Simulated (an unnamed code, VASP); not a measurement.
**Be: VASP beside the unnamed code**

INCAR

```
SYSTEM = Be
PREC     = Accurate       ! precision mode
ENCUT    = 600            ! plane-wave cutoff, eV
EDIFF    = 1E-7           ! SCF threshold, eV
ISMEAR   = -1             ! smearing method
SIGMA    = 0.1            ! smearing width, eV
LREAL    = .FALSE.        ! projectors in reciprocal space
LASPH    = .TRUE.         ! aspherical terms in the spheres
NELM     = 80             ! most SCF steps
ALGO     = Normal         ! electronic algorithm
ISIF     = 3              ! what is computed and relaxed
LWAVE    = .FALSE.        ! write WAVECAR
LCHARG   = .FALSE.        ! write CHGCAR
IBRION   = 2              ! ionic algorithm
NSW      = 80             ! ionic steps
EDIFFG   = -0.01          ! ionic threshold
```

Contents of KPOINTS:

```
Automatic mesh
0
G
  12 12 12
  0 0 0
```

The input POSCAR:

```
Be
1.0
    0.0000000000      2.2207471934      2.2207471934
    2.2207471934      0.0000000000      2.2207471934
    2.2207471934      2.2207471934      0.0000000000
Be
2
Direct
    0.1250000000      0.1250000000      0.1250000000
    0.8750000000      0.8750000000      0.8750000000
```

Input for the unnamed code:

```yaml
crystal:
  lattice:
    - [0.0, 2.2207471934, 2.2207471934]
    - [2.2207471934, 0.0, 2.2207471934]
    - [2.2207471934, 2.2207471934, 0.0]
  atoms:
    - { symbol: Be, position: [0.125, 0.125, 0.125] }
    - { symbol: Be, position: [0.875, 0.875, 0.875] }
hamiltonian:
  xc: lda
  pseudopotentials:
    kind: paw
    paw:
      Be: "pseudopotentials/Be.paw"
basis:
  ecutwfc: 420
  fft_grid_basis: typed
kpoints:
  mp_grid: { grid: [12, 12, 12], shift: [0, 0, 0] }
magnetization:
  spin_polarized: false
scf:
  occupations: { method: fermi_dirac, width: 0.1 }
relax:
  max_steps: 60
  f_tol: 0.01
  cell: {}
```

The cell was built by a generator and needn't be a form met in nature.

Alike in both runs: task relaxation of cell and atoms; functional LDA; k mesh 12 × 12 × 12; occupations fermi-dirac, width 0.1 eV; no spin polarisation.

```csv
,VASP,unnamed code
version,VASP 6.6.1,unnamed code
potentials or method,"VASP PAW LDA potentials, release 64 (Be)","plane waves (420 eV) with PAW, scalar-relativistic"
plane-wave cutoff (eV),600,420
valence electrons in the cell,4,4
```

|  | VASP | unnamed code | unnamed code less VASP |
| --- | --- | --- | --- |
| relaxed volume (Å³/atom) | 14.11 | 14.05 | -0.061 |
| relaxed cell length with the largest relative difference (Å) | 3.417 | 3.412 | -0.0050 |
| energy change over the relaxation (meV/atom) | -147 | -144 | +3.1 |

The unnamed code warned: «pseudo_functional_mismatch».

Caveats: the volume moved by over 15 % (VASP).
